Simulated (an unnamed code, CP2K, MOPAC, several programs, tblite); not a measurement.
Energy against volume for CsI built on the wurtzite prototype (it has left that coordination), at fixed shape and fractional coordinates, computed by several methods (PBE and r2SCAN, where shown, with plane waves in the unnamed code); the cell shown is that of r2SCAN. With free coordinates or axes held, a curve is too stiff, and on another method's shape its minimum isn't the method's own volume. The symmetry is P6_3/mmc (No. 194, hexagonal); conventional cell a = 6.637 Å, c = 7.738 Å, 73.80 Å³ an atom. Around Cs lie 5 I at 3.83–3.87 Å; around I lie 5 Cs at 3.83–3.87 Å. Computed, not measured; no magnetism was allowed, and whether the structure is a known phase isn't checked. Energies count from each curve's lowest point; fits are third-order Birch-Murnaghan.

```
CELL_PARAMETERS angstrom
6.63719 0.00000 0.00000
-3.31860 5.74798 0.00000
0.00000 0.00000 7.73753
ATOMIC_POSITIONS crystal
Cs 0.33333 0.66667 0.93751
Cs 0.66667 0.33333 0.43751
I 0.33333 0.66667 0.43749
I 0.66667 0.33333 0.93749
```

GFN2-xTB (tblite), on the shape of the cell shown, as a cluster of 16 atoms at the zone centre:
```tsv
V (Å³/atom)	E (meV/atom)
64.942	137.04
69.370	94.35
73.798	39.88
78.225	16.78
82.653	0.00
```
The lowest point is an end point, so the minimum isn't bracketed.

PM7 (MOPAC), on the shape of the cell shown, as a cluster of 16 atoms at the zone centre:

| V (Å³/atom) | E (meV/atom) |
| --- | --- |
| 64.942 | 253.02 |
| 69.370 | 135.98 |
| 73.798 | 61.77 |
| 78.225 | 18.49 |
| 82.653 | 0.00 |

The lowest point is an end point, so the minimum isn't bracketed.

PBE/DZVP (CP2K), on the shape of the cell shown:
```tsv
V (Å³/atom)	E (meV/atom)
64.942	38.47
69.370	10.26
73.798	0.00
78.225	2.20
82.653	13.08
```
V₀ = 75.03 Å³ an atom and B₀ = 7 GPa.

light PBE (260 eV, its own mesh), on the shape of the cell shown:
```tsv
V (Å³/atom)	E (meV/atom)
67.894	23.19
70.846	9.71
73.798	2.84
76.749	0.00
79.701	14.72
82.653	13.24
```
The points scatter about a smooth fit, as a low cutoff and a light mesh can make them, so no fit is quoted.

Problem. r2SCAN, on the shape of its own relaxed cell, gives
```
V (Å³/atom)  E (meV/atom)
     69.370          6.51
     71.584          1.48
     73.798          0.00
     76.011          1.47
     78.225          5.40
```
What equilibrium volume and bulk modulus follow?

Solution. V₀ = 73.73 Å³ an atom and B₀ = 7 GPa.

Wall times, where recorded: PBE single point in the unnamed code (6 runs, 4 atoms), 1.2 to 2.3 s each on 2 threads; r2SCAN single point in the unnamed code (5 runs, 4 atoms), 16 to 17 s each on 2 threads. They ran on Arm Neoverse V2. The hosts were shared with other jobs. The unnamed code was a development build.
